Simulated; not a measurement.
An input:

```yaml
crystal:
  lattice:
    - [4.9486007014, 0.0, 0.0]
    - [-2.4743003507, 4.2856139206, 0.0]
    - [0.0, 0.0, 3.177386048]
  atoms:
    - { symbol: Ga, position: [0.0, 0.0, 0.0] }
    - { symbol: Ga, position: [0.3333333333, 0.6666666667, 0.5] }
    - { symbol: Ga, position: [0.6666666667, 0.3333333333, 0.5] }
hamiltonian:
  xc: rpbe
  pseudopotentials:
    kind: paw
    paw:
      Ga: "pseudopotentials/Ga.paw"
basis:
  ecutwfc: 420
  fft_grid_basis: typed
kpoints:
  mp_grid: { grid: [9, 9, 12], shift: [0, 0, 0] }
magnetization:
  spin_polarized: false
scf:
  occupations: { method: fermi_dirac, width: 0.1 }
  lower_state_search: "off"
output:
  stress: true
```

Terminal output

```
Engine: dft, x86_64-unknown-linux-gnu
Pseudopotentials: kind: paw
Pseudopotential: Ga, paw, valence charge 13, recommended cutoff 420 eV (normal) 
Functional definition: RPBE
  parameter kappa = 0.804
  parameter beta = 0.06672455060314922
  exchange = rpbe_x(kappa = kappa, mu = beta*pi^2/3)
  correlation = pbe_c(beta = beta)
Crystal: 3 atoms, lattice volume = 67.385 Å³
Basis set: ecut = 420 eV, 1337 PW (Γ)
Bands: 24, of which v1, the nominal top of the filled ones, is band 20 counted from 1 (19 counted from 0)
Symmetry: 24 space group operations
Space group: P6/mmm (ITA 191), of the structure as read, at distance tolerance 4.1e-5 Å
k-points: 84 of 972
Non-local potential: Ga, projectors of the file, l = 0: 2, l = 1: 2, l = 2: 3, l = 3: 1
PAW form: soft (Blöchl's): semilocal exchange-correlation on the pseudo side does not see the compensation charge
PAW frozen core: Ga, regenerated for the run's functional, and the local potential with it (the file was generated under x = pbe(κ = 0.804, μ = 0.2195149727645171), c = pbe(β = 0.06672455060314922))
PAW one-centre angular grid: Ga, 590 points (default); XC on 64 Gauss nodes
Initial density: superposition of atomic densities (neutral atoms: chi_scale 0, normalization atom), corrected by the library's trained network
Initial wavefunctions: pseudopotential atomic-orbital guess
Functional: x = rpbe, c = pbe(β = 0.06672455060314922)
SCF iter   1: F=—  HF=-11365.610637 eV  |F-HF|=—  |Δ(HF+E_count)|=         —  Δρ=4.41e-3  dr2=4.36e-3  ethr=1.77e-3  ⟨swp⟩=5.2  Hψ=7519  notcnv=0
SCF iter   2: F=—  HF=-11365.608844 eV  |F-HF|=—  |Δ(HF+E_count)|=   1.79e-3  Δρ=1.62e-3  dr2=1.13e-3  ethr=1.12e-5  ⟨swp⟩=2.0  Hψ=4221  notcnv=0
SCF iter   3: F=—  HF=-11365.608712 eV  |F-HF|=—  |Δ(HF+E_count)|=   1.32e-4  Δρ=1.15e-3  dr2=4.96e-4  ethr=2.89e-6  ⟨swp⟩=2.3  Hψ=3295  notcnv=0
SCF iter   4: F=—  HF=-11365.608732 eV  |F-HF|=—  |Δ(HF+E_count)|=   2.03e-5  Δρ=1.76e-4  dr2=2.70e-5  ethr=1.27e-6  ⟨swp⟩=1.0  Hψ=2014  notcnv=0
SCF iter   5: F=—  HF=-11365.608739 eV  |F-HF|=—  |Δ(HF+E_count)|=   6.46e-6  Δρ=4.77e-5  dr2=7.20e-7  ethr=6.93e-8  ⟨swp⟩=2.5  Hψ=3536  notcnv=0
SCF iter   6: F=—  HF=-11365.608738 eV  |F-HF|=—  |Δ(HF+E_count)|=   3.99e-7  Δρ=1.61e-5  dr2=1.07e-7  ethr=2.56e-10  ⟨swp⟩=4.9  Hψ=8012  notcnv=0
SCF iter   7: F=-11365.608738 eV  HF=-11365.608738 eV  |F-HF|=1.22e-9  |Δ(HF+E_count)|=   1.04e-7  Δρ=6.72e-6  dr2=2.26e-8  ethr=2.56e-10  ⟨swp⟩=4.1  Hψ=7365  notcnv=0
SCF 1 converged in 7 iterations: F = -11365.608738 eV  dr2 = 2.26e-8
SCF converged after 7 iterations
Free energy (F): -11365.608738 eV
Harris-Foulkes:  -11365.608738 eV  (|F-HF|=1.22e-9)
Internal energy: -11365.553980 eV  (E = F + TS)
E sigma→0 (E₀):  -11365.581359 eV
Entropy (-TS):   -0.054758 eV (-18.253 meV/atom)
Fermi energy:    7.688545 eV
--- Per-component energies (eV) ---
  E_band       = -178.833614
  E_kinetic    = 338.631566
  E_local      = -5727.253369  (includes V_loc(G=0)·N_el)
  E_nonlocal   = 1265.336145
  E_hartree    = 2663.494780
  E_xc         = -205.819518
  E_vxc        = -170.168396  (∫ρ·V_xc dr)
  E_paw        = -5972.279600  (= ΣΔE_a)
  E_vpaw       = -1212.359496  (= ΣTr[D̂ρ^β])
  E_aug_tail   = -0.000360  (compensation charges beyond the density's cutoff)
  E_ewald      = -3727.291415
  E_core_change = -0.372209  (= ΣΔE_core)
  E_smearing   = -0.054758  (= −TS)
  E_closure    = -0.000000  (closes the sum)
  Σ components = -11365.608738   (vs F -11365.608738, Δ=0.00e0)
--- Stress (GPa, compression-positive) ---
       -3.299195      -0.000000       0.000000
        0.000000      -3.299195       0.000000
        0.000000       0.000000      -3.484119
  P = ⅓ Tr σ = -3.3608 GPa (-33.608 kbar)
```

Run time: the RPBE equation of state behind this (3 atoms in its input) needed 2.9 s of wall time on 2 threads of Intel Xeon Platinum 8375C (Ice Lake). The host was shared with other jobs. The program was a development build.
